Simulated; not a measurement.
Level of theory: DFT PBE, scalar-relativistic, plane waves, PAW. Settings: cutoff 420 eV, Γ-centred meshes spaced at most about 0.3 Å⁻¹, and about 0.25 Å⁻¹ or finer for metals (2π included), Gaussian smearing. No spin polarisation.

These are static total energies at zero pressure.

Problem. Which of these relaxed structures of CaPtS₃ is the lowest in energy?
A.

```xyz
5
Lattice="4.4479 0.0000 0.0000 0.0000 4.4479 0.0000 0.0000 0.0000 5.7037" Properties=species:S:1:pos:R:3 pbc="T T T"
Ca    2.2240    2.2240    2.2089
Pt    0.0000    0.0000    5.3185
S     0.0000    2.2240    0.3635
S     2.2240    0.0000    0.3635
S     0.0000    0.0000    2.9760
```

B.

```xyz
5
Lattice="4.7686 0.0000 0.0000 0.0000 4.7686 0.0000 0.0000 0.0000 4.7686" Properties=species:S:1:pos:R:3 pbc="T T T"
Ca    2.3843    2.3843    2.3843
Pt    0.0000    0.0000    0.0000
S     2.3843    0.0000    0.0000
S     0.0000    2.3843    0.0000
S     0.0000    0.0000    2.3843
```

C.

```xyz
10
Lattice="3.5094 2.0261 4.5846 -3.5094 2.0261 4.5846 0.0000 -4.0523 4.5846" Properties=species:S:1:pos:R:3 pbc="T T T"
Ca    0.0000    0.0000   10.3154
Ca    0.0000    0.0000    3.4385
Pt    0.0000    0.0000    6.8769
Pt    0.0000    0.0000    0.0000
S     2.1291   -0.3645    8.0231
S    -0.7488    2.0261    8.0231
S    -1.3803   -1.6616    8.0231
S    -2.1291    0.3645    5.7308
S     0.7488   -2.0261    5.7308
S     1.3803    1.6616    5.7308
```

Solution. C. The next of these, A, lies 115 meV/atom higher. Forms: C R-3c; A P4mm; B cubic perovskite type, Pm-3m. Counting S atoms around Ca and Pt (those within 1.25 times the shortest such distance or 1.15 times the sum of covalent radii, 1.27 where that leaves under three; a plus sign parts nearer from farther groups; the shortest distance is added where it exceeds 1.18 times the sum of covalent radii): C has Ca 3+6, Pt 6; A has Ca 4+4, Pt 5; B has Ca 12 from 3.4 Å, Pt 6. All come from invented guesses.

These runs have no spin–orbit coupling, which can matter for Pt. Cells relaxed within their symmetry can be saddle points. Some types were kept out of the candidates beforehand, so the set may lack a known form.
